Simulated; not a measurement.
**Structure optimisation: chromium, diamond**

Level of theory: DFT, r2SCAN, plane waves (500 eV) with PAW, scalar-relativistic. (PAW data from PBE, frozen cores regenerated.)

k-point mesh 11×11×11, Fermi-Dirac smearing 0.05 eV, starting moments 1.50, -1.50 μB. Cell and atoms relax.

Starting structure:

```
Cr
1.0
     0.00000    2.52977    2.52977
     2.52977    0.00000    2.52977
     2.52977    2.52977    0.00000
Cr
2
Direct
  0.12500 0.12500 0.12500
  0.87500 0.87500 0.87500
```

Question: What cell does the relaxation end in?

Answer: Fd-3m (spin ignored) with a = 5.684 Å; 22.95 Å³ per atom against 16.19 at the start (41.8 %).

Question: How much energy does the relaxation gain?

Answer: 261.5 meV per atom.

Question: Which magnetic state does it end in?

Answer: antiferromagnetic, largest moment 3.40 μB in the atomic sphere; moments 3.40, -3.40 μB.

Cost: the r2SCAN relaxation behind this (2 atoms in its input) needed 3 min of wall time on one thread of Intel Xeon Platinum 8259CL (Skylake/Cascade Lake). The host was shared, so the time is rough. The program was a development build.
